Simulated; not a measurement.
# Relaxing nickel (hcp)

Computed with DFT, LDA (PW92), plane waves (420 eV) with PAW, scalar-relativistic. The PAW files were generated under PBE, with cores re-solved for the functional.

k-point mesh 14×14×8, Fermi-Dirac smearing 0.05 eV, starting moments 0.80, -0.80 μB. Cell and atoms relax.

Starting structure:

```yaml
crystal:
  lattice:
    - [2.491755966, 0.0, 0.0]
    - [-1.245877983, 2.1579239666, 0.0]
    - [0.0, 0.0, 4.0690374925]
  atoms:
    - { symbol: Ni, position: [0.3333333333, 0.6666666667, 0.25], spin: 0.8 }
    - { symbol: Ni, position: [0.6666666667, 0.3333333333, 0.75], spin: -0.8 }
hamiltonian:
  xc: lda
  pseudopotentials:
    kind: paw
    paw:
      Ni: "pseudopotentials/Ni.paw"
basis:
  ecutwfc: 420
  fft_grid_basis: typed
kpoints:
  mp_grid: { grid: [14, 14, 8], shift: [0, 0, 0] }
magnetization:
  spin_polarized: true
scf:
  occupations: { method: fermi_dirac, width: 0.05 }
relax:
  max_steps: 60
  f_tol: 0.01
  cell: {}
```

Question: The pressure at the start is -17.2 GPa. By how much does the volume change?

Answer: From 10.94 to 10.05 Å³ per atom, -8.1 %. The final cell has a = 2.417 Å, c = 3.973 Å (c/a = 1.643).

Question: How much energy does the relaxation gain?

Answer: 52.2 meV per atom.

Path of the relaxation (the plane waves are chosen anew near the end, which can shift the energy a little):

| step | E − E(final) (meV/atom) | V (Å³/atom) | P (GPa) | max force (eV/Å) |
| --- | --- | --- | --- | --- |
| 0 | 52.18 | 10.940 | -17.24 | 0.000 |
| 1 | 12.07 | 10.464 | -9.12 | 0.000 |
| 2 | -0.09 | 9.975 | 2.00 | 0.000 |
| 3 | -0.51 | 10.059 | -0.15 | 0.000 |
| 4 | -0.51 | 10.053 | 0.00 | 0.000 |
| 5 | 0.00 | 10.053 | -0.02 | 0.000 |

Question: Which magnetic state does it end in?

Answer: ferromagnetic, net 0.56 μB per atom; moments 0.58 ×2 μB.

Timing: the run behind this (2 atoms in its input) took 24 s of wall time on 2 threads (processor not recorded). The program was a development build.
